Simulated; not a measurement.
An ordered 4-atom cell of LiScS2 on the rocksalt lattice (R-3m) (r2SCAN geometry), in the program:

Space group R-3m:H (No. 166). a = 3.690 Å, b = 3.690 Å, c = 18.230 Å, α = 90.00°, β = 90.00°, γ = 120.00°
```tsv
atom	site	symmetry	x	y	z
Li	3a	-3m	0.0000	0.0000	0.0000
Sc	3b	-3m	0.3333	0.6667	0.1667
S	6c	3m	0.0000	0.0000	0.2466
```

G0W0@PBE with 269 empty bands, a screening cutoff of 140 eV and a 4×4×4 mesh (PAW, contour deformation) gives 2.958 eV over the mesh points, from a PBE gap of 1.490 eV; it sums over 282 bands with 275 plane waves in the screening and a wave cutoff of 420 eV. The G0W0 figures hold for the stated bands, cutoff and mesh and aren't extrapolated. (Calculated; spin-unpolarised; the phase may be known or hypothetical.)

Q: Estimate the gap with potentials of the kind norm-conserving, with them a wave cutoff of 1061 eV.

A: 2.959 eV (+0.001 eV), from a Kohn-Sham gap of 1.496 eV.

Q: Another run gave a Kohn-Sham gap of 1.490 eV and a G0W0 gap of 2.947 eV, summing over 282 bands with 275 plane waves in the screening and a wave cutoff of 420 eV. What was changed?

A: Frequency model Godby-Needs pole. Only the quasiparticle gap differs.

Q: Estimate the gap with starting point HSE06.

A: 3.305 eV (+0.347 eV), from a Kohn-Sham gap of 2.517 eV.

Time and hardware: 4 timed runs behind this (inputs of 4 atoms) took 2 to 4.8 min of wall time each, on 2 threads of Arm Neoverse V2. Launch command: `dft run input.yaml --threads 2 --pin off --max-ram 3686MiB --backend cpu --events-out ev --progress --plain --runs-dir out`. The hosts were shared, so the times are rough. The program was a development build.
